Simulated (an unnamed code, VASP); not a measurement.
This is a calculation of CuO for the unnamed code.

input.yaml

```yaml
crystal:
  lattice:
    - [0.0, 2.3116331135, 2.3116331135]
    - [2.3116331135, 0.0, 2.3116331135]
    - [2.3116331135, 2.3116331135, 0.0]
  atoms:
    - { symbol: Cu, position: [0.0, 0.0, 0.0] }
    - { symbol: O, position: [0.25, 0.25, 0.25] }
hamiltonian:
  xc: pbe
  pseudopotentials: { kind: paw }
kpoints:
  mp_grid: { grid: [10, 10, 10] }
scf:
  occupations: { method: fermi_dirac, width: 0.05 }
output:
  forces: true
  stress: true
  eigenvalues: true
```

Potentials or basis: unnamed-code PAW.

Launch:

```console
$ dft run input.yaml --threads 2 --pin off --max-ram 5120MiB --backend cpu --events-out ev --progress --plain --runs-dir out
```

Q: Set up the same calculation for VASP 6.6.1. Potentials there: VASP PAW PBE potentials, release 64 (Cu, O).

A: As run (the cutoff follows the program's own potentials):

The input INCAR:

```
ALGO = Normal ; EDIFF = 1E-7
ENCUT = 520 ; GGA = PE
ISIF = 2 ; ISMEAR = -1
LASPH = T ; LCHARG = F
LREAL = F ; LWAVE = F
NBANDS = 16 ; NELM = 60
PREC = Accurate ; SIGMA = 0.05
```

File KPOINTS:

```
k-points
0
Gamma
  10 10 10
```

The input POSCAR:

```
CuO
1.0
    0.0000000000      2.3116331135      2.3116331135
    2.3116331135      0.0000000000      2.3116331135
    2.3116331135      2.3116331135      0.0000000000
Cu O
1 1
Direct
    0.0000000000      0.0000000000      0.0000000000
    0.2500000000      0.2500000000      0.2500000000
```

Potentials or basis: VASP PAW PBE potentials, release 64 (Cu, O).

Run with:

```sh
$ cat potpaw_PBE.64/Cu/POTCAR potpaw_PBE.64/O/POTCAR > POTCAR
$ mpirun -np 1 vasp_std > vasp.out
```

Both were run:

|  | VASP | unnamed code | unnamed code less VASP |
| --- | --- | --- | --- |
| gap on the k mesh at the Fermi level (eV) | none | none | - |
| pressure (GPa) | -7.1 | -7.6 | -0.50 |

A gap of «none» marks a metal or a gap that the smearing closes. With one functional, cell and mesh, what is left measures potentials, basis and numerics. The two sets of potentials don't hold the same shells in valence.

Caveats: an odd number of electrons without spin polarisation forces a metal; a magnetic or distorted state may lie lower; the run has no spin polarisation; semilocal functionals often make such compounds metallic where correlation or magnetic order opens a gap, which also shifts bond lengths; the pressure holds a Pulay correction of +0.6 GPa for the finite cutoff (unnamed code).

Time and hardware:

|  | unnamed code | VASP |
| --- | --- | --- |
| wall time | 2.5 s | not given |
| run on | 2 threads | 1 core |
| processor | AMD EPYC (Zen 3) | Intel Xeon 6975P-C (Granite Rapids) |
| launch command | `dft run input.yaml --threads 2 --pin off --max-ram 5632MiB --backend cpu --events-out ev --progress --plain --runs-dir out` | `mpirun -np 1 vasp_std > vasp.out` |

Each time is that of a single run on a host shared with other jobs, which can slow it. A run may also have computed things that aren't shown. The unnamed code was a development build.
